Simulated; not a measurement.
The calculation used DFT PBE, scalar-relativistic, plane waves, PAW. All cells share a 420 eV cutoff and Γ-centred k meshes spaced about 0.3 Å⁻¹ or finer (0.25 for metals, 2π included). Collinear spin where magnetic atoms keep a moment.

These are static total energies at zero pressure.

Compare these two cells of TiBeF4, each relaxed at this level.

1. (no moments) Space group Cmmm (No. 65), orthorhombic, a = 6.601 Å, b = 6.881 Å, c = 2.607 Å. Around Ti lie 6 F at 2.11–2.13 Å and 2 Ti at 2.61 Å; Be is surrounded by 6 F at 1.76–1.79 Å; F on a site of symmetry m2m is surrounded by 1 Be at 1.79 Å and 2 Ti at 2.11 Å; F on a site of symmetry 2mm is surrounded by 2 Be at 1.76 Å and 1 Ti at 2.13 Å.

2. (ferromagnetic moments up to 1.0 μB) Space group P2/m (No. 10), monoclinic, a = 5.369 Å, b = 2.708 Å, c = 5.370 Å, β = 103.9°. Ti has 6 F at 2.11–2.13 Å and 2 Ti at 2.71 Å; Be is surrounded by 6 F at 1.74–1.80 Å; F on its first site is surrounded by 2 Be at 1.80 Å and 1 Ti at 2.11 Å; F on its second site has 1 Be at 1.74 Å and 2 Ti at 2.13 Å.

Task: Which is lower in energy, and by how much?

Result: Cell 1 is lower, by 78 meV/atom. Cell 1 has Ti and Be ordered on rutile sites, space group Cmmm (No. 65), 9.9 Å³/atom and a gap of 0.14 eV on its mesh; cell 2 has space group P2/m (No. 10), 12.6 Å³/atom and no gap. Their magnetic states differ too. Both come from trial cells of a structure search, whose lowest cell (P1, 11.4 Å³/atom) lies 77 meV/atom below the lower of the two.

No dispersion correction is applied, so the spacing and binding between layers, chains or molecules are poorly described (P2/m), and this can change margins and order among such cells. Kohn–Sham gaps at this level usually fall short of measured ones. In such compounds of Ti a zero gap at this level may well be an artefact, since no Hubbard U is applied. Another magnetic order may lie lower. Small gaps are read on the mesh alone, and bands can cross between its points. Cell 1 has imaginary phonons (to 575i cm⁻¹), so it is a saddle point at this level. A kick in its own cell came back all the same. Other cells relaxed within their symmetry can be saddle points. Some structure types and database cells were kept out of the candidates from the start, so a known form may be missing.

Wall time of the runs, where recorded: PBE cell relaxation (3 runs, 6 to 12 atoms), 79 s to 24 min each on 1 to 4 threads; PBE phonon run, 29 min on 3 threads. They ran on Intel Xeon at 2.7 GHz. Launch command of the longest: `dft run input.yaml --threads 3 --pin off --max-ram 7680MiB --backend cpu --events-out ev --progress --plain --runs-dir out`. Each time covers all that its run computed. The hosts were shared, so the times are rough. The program was a development build.
